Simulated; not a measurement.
The calculation used DFT PBE, scalar-relativistic, plane waves, PAW. Cutoff 420 eV, Γ-centred meshes of about 0.25 Å⁻¹ or finer for metals and 0.3 Å⁻¹ for insulators (2π included), Gaussian smearing. No spin polarisation.

These are static total energies at zero pressure.

Two forms of BRu4 were relaxed alike.

1.

```xyz
5
Lattice="2.7674 0.0000 0.0000 -1.3837 2.3966 0.0000 0.0000 0.0000 9.4062" Properties=species:S:1:pos:R:3 pbc="T T T"
B     0.0000    0.0000    0.0000
Ru    1.3837    0.7989    7.9594
Ru    0.0000    1.5978    1.4468
Ru    1.3837    0.7989    3.6778
Ru    0.0000    1.5978    5.7284
```

2.

```xyz
5
Lattice="2.8432 -3.9635 0.0000 2.8432 3.9635 0.0000 0.0000 0.0000 2.7963" Properties=species:S:1:pos:R:3 pbc="T T T"
B     2.8432    0.0000    1.3982
Ru    2.8432   -2.0799    1.3982
Ru    1.2817    0.0000    0.0000
Ru    4.4046    0.0000    0.0000
Ru    2.8432    2.0799    1.3982
```

Question: Which would you expect to be lower, and how large is the difference?

Answer: Cell 2 is lower, by 56 meV/atom. Cell 1 has space group P-3m1 (No. 164), 12.5 Å³/atom and no gap on its mesh; cell 2 has space group Cmmm (No. 65), 12.6 Å³/atom and no gap. In cell 1, B has 6 Ru at 2.16 Å; Ru on its first site has 3 B at 2.16 Å and 9 Ru at 2.74–2.77 Å; Ru on its second site is surrounded by 12 Ru at 2.60–2.77 Å. In cell 2, around B lie 6 Ru at 2.08–2.10 Å; Ru on a site of symmetry m2m is surrounded by 1 B at 2.08 Å and 12 Ru at 2.67–2.95 Å; Ru on a site of symmetry 2mm has 2 B at 2.10 Å, 7 Ru at 2.56–2.80 Å, 4 Ru at 2.95 Å and 1 Ru at 3.12 Å. Both come from trial cells of a structure search, whose lowest cell (P6_3/mmc, 12.4 Å³/atom) lies 104 meV/atom below the lower of the two.

Trial moments fell under 0.15 μB along the way in P-3m1 and Cmmm; another start might hold them. Cells relaxed within their symmetry can be saddle points. Some structure types and database cells were kept out of the candidates from the start, so a known form may be missing.

Wall-clock times, where recorded: PBE single point (2 runs, 5 atoms), 4.4 to 8.1 s each; PBE cell relaxation (3 runs, 5 to 10 atoms), 24 to 64 s each. They ran on one thread of Intel Xeon 6975P-C (Granite Rapids). Launch command: `dft run input.yaml --threads 1 --pin off --max-ram 2560MiB --backend cpu --events-out ev --progress --plain --runs-dir out`. This isn't a like-for-like benchmark. The hosts were shared, and the program was a development build.
